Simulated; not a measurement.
Computed with DFT PBE, scalar-relativistic, plane waves, PAW. Settings: cutoff 420 eV, Γ-centred meshes spaced at most about 0.3 Å⁻¹, and about 0.25 Å⁻¹ or finer for metals (2π included), Gaussian smearing. No spin polarisation.

All energies are static (0 K, no zero-point motion).

Two forms of Zn4S3O were relaxed alike.

A.

```
Zn S O
1.0
     3.51932   -4.82775    0.00000
     3.51932    4.82775    0.00000
     0.00000    0.00000    3.55698
Zn S O
4 3 1
Direct
  0.22034 0.77966 0.00000
  0.25083 0.25083 0.50000
  0.74917 0.74917 0.50000
  0.77966 0.22034 0.00000
  0.00000 0.50000 0.50000
  0.50000 0.00000 0.50000
  0.50000 0.50000 0.00000
  0.00000 0.00000 0.00000
```

B.

```
Zn S O
1.0
    -2.62258    2.62258    5.19954
     2.62258   -2.62258    5.19954
     2.62258    2.62258   -5.19954
Zn S O
4 3 1
Direct
  0.66160 0.66160 0.55284
  0.89124 0.33841 0.00000
  0.10876 0.10876 0.44716
  0.33841 0.89124 0.00000
  0.25000 0.75000 0.50000
  0.50000 0.50000 0.00000
  0.75000 0.25000 0.50000
  0.00000 0.00000 0.00000
```

Problem. Which would you expect to be lower, and how large is the difference?

Solution. B is lower, by 0.34 eV/atom. A has S and O ordered on rock salt sites, space group Cmmm (No. 65), 15.1 Å³/atom and no gap on its mesh; B has S and O ordered on zinc blende sites, space group I-42m (No. 121), 17.9 Å³/atom and a gap of 1.34 eV. The shortest distance is 2.13 Å (Zn–O) in A and 2.04 Å (Zn–O) in B. The lower one is the more open, so pressure narrows the difference. In A, Zn on a site of symmetry m2m has 1 O at 2.13 Å, 4 S at 2.52 Å and 1 S at 2.70 Å; S on a site of symmetry 2/m is surrounded by 6 Zn at 2.41–2.52 Å; O has 2 Zn at 2.13 Å and 4 Zn at 2.51 Å; 2 more sites not described. In B, Zn has 1 O at 2.04 Å and 3 S at 2.34–2.37 Å; S on a site of symmetry -4 is surrounded by 4 Zn at 2.34 Å; around O lie 4 Zn at 2.04 Å; 1 more site not described. Both come from invented guesses. Shaken at random and relaxed again, B came back.

Kohn–Sham gaps at this level usually fall short of measured ones. The zero gap of Cmmm may come from the functional, which often closes small gaps. Cells without such a test can be saddle points.
